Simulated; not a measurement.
Method: a composed functional ({exchange: rpw86, correlation: lyp}), no spin polarisation; PAW, plane waves to 420 eV, 4×5×4 (shifted by 0, 0.5, 0.5 steps) mesh, fermi-dirac occupations (width 0.1051 eV), atoms fixed.

Computed maps in the lattice plane spanned by a (left to right, 5.11 Å, 15 points from zero) and b (bottom to top, 5.36 Å, 16 points from zero), 121° apart, at height 0.225 along c. The fields are smooth PAW ones with compensation charges, not the true ones near nuclei.

Valence density. Digits on a logarithmic scale: 0 up to 0.03 e/Å³, each further digit a factor of 1.6, 9 from 1.3 e/Å³ up:
```
852223333235899
841123443358999
631234443479999
422334433589997
344443322478864
577642112355433
999742001222236
999631122221369
998422355432489
985224788633599
753248999733578
433479999632455
233599997411222
333699985200112
433577653101234
643344432213567
```

**Question.** The cell is CdSnF6. Which atoms lie within 0.2 Å of this plane, and where (fractions of a and b)?

**Answer.** F at (0.41, 0.23), F at (0.02, 0.48), F at (0.84, 0.83). The whole cell:
```yaml
crystal:
  lattice:
    - [5.10646, -0.09825, 0.18208]
    - [-2.63831, 4.67084, -0.05129]
    - [0.22027, -3.03991, 4.92978]
  atoms:
    - { symbol: F, position: [0.41030, 0.22874, 0.22509] }
    - { symbol: F, position: [0.01944, 0.48221, 0.26092] }
    - { symbol: F, position: [0.83681, 0.82910, 0.22458] }
    - { symbol: Sn, position: [0.61143, 0.76391, 0.73551] }
    - { symbol: F, position: [0.99213, 0.58674, 0.77165] }
    - { symbol: F, position: [0.16588, 0.12141, 0.72095] }
    - { symbol: Cd, position: [0.45706, 0.97997, 0.47039] }
    - { symbol: F, position: [0.01555, 0.01384, 0.98650] }
```

Origin: a cell with a point defect, so it need not be a known compound. Caveats: many states at the Fermi level without spin polarisation, so a magnetic state may lie lower; the k mesh is coarse if the cell is a metal; atoms or cell far from equilibrium.

Timing: the run behind this (8 atoms in its input) took 95 s on one thread (processor not recorded). The program was a development build.
